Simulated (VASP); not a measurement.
# Sc: molecular dynamics with a monitored distance, by stops when the distance exceeds

Sc, P6_3/mmc (no. 194), 8 atoms in the cell. PBE, molecular dynamics; PAW potentials Sc_sv (PBE set).

| Stops when the distance exceeds (Å) | Largest distance met (Å) | Steps run | Mean temperature (K) | Time (s) |
|---|---|---|---|---|
| 3.451 | 3.267 | 80 | 936 | 494 |
| 5.21 | 3.267 | 80 | 936 | 478 |

Limits: 160 fs of 8 atoms are too short for converged averages; the distance is that to the nearest periodic copy, which so small a cell caps; the cell is only 5.3 Å across, so each atom moves in step with near copies of itself.

## Input of the first row

INCAR:
```
SYSTEM = Sc
GGA = PE ; PREC = Normal
ENCUT = 230 ; EDIFF = 1E-5
NELMIN = 4 ; NELM = 60
ALGO = Fast ; LREAL = Auto
LASPH = .TRUE. ; ISMEAR = -1
SIGMA = 0.05 ; ISYM = 0
LWAVE = .FALSE. ; LCHARG = .FALSE.
IBRION = 0 ; NSW = 80
POTIM = 2.0 ; TEBEG = 1000
TEEND = 1000 ; ISIF = 2
MDALGO = 1 ; ANDERSEN_PROB = 0.05
RANDOM_SEED = 688227 0 0 ; VALUE_MAX = 3.451
VALUE_MIN = 1.628 ; KPAR = 2
```

KPOINTS:
```
k-points
0
Monkhorst-Pack
  2 2 2
```

ICONST:
```
R 1 6 7
```

POSCAR:
```
Sc
1.0
    6.6180000000      0.0000000000      0.0000000000
   -3.3090000000      5.7313561222      0.0000000000
    0.0000000000      0.0000000000      5.2733000000
Sc
8
Direct
    0.3333333334      0.1666666666      0.7500000000
    0.3333333334      0.6666666666      0.7500000000
    0.8333333334      0.1666666666      0.7500000000
    0.8333333333      0.6666666666      0.7500000000
    0.1666666666      0.3333333334      0.2500000000
    0.1666666666      0.8333333333      0.2500000000
    0.6666666667      0.3333333334      0.2500000000
    0.6666666666      0.8333333333      0.2500000000
```

Commands:
```
cat potpaw_PBE.64/Sc_sv/POTCAR > POTCAR
mpirun -np 2 vasp_std > vasp.out
```

Changes of the last row against the first:
```
- VALUE_MAX = 3.451
+ VALUE_MAX = 5.21
```

VASP 6.6.1 took 494 s on 2 cores (Intel Xeon 6975P-C (Granite Rapids)), a shared host.
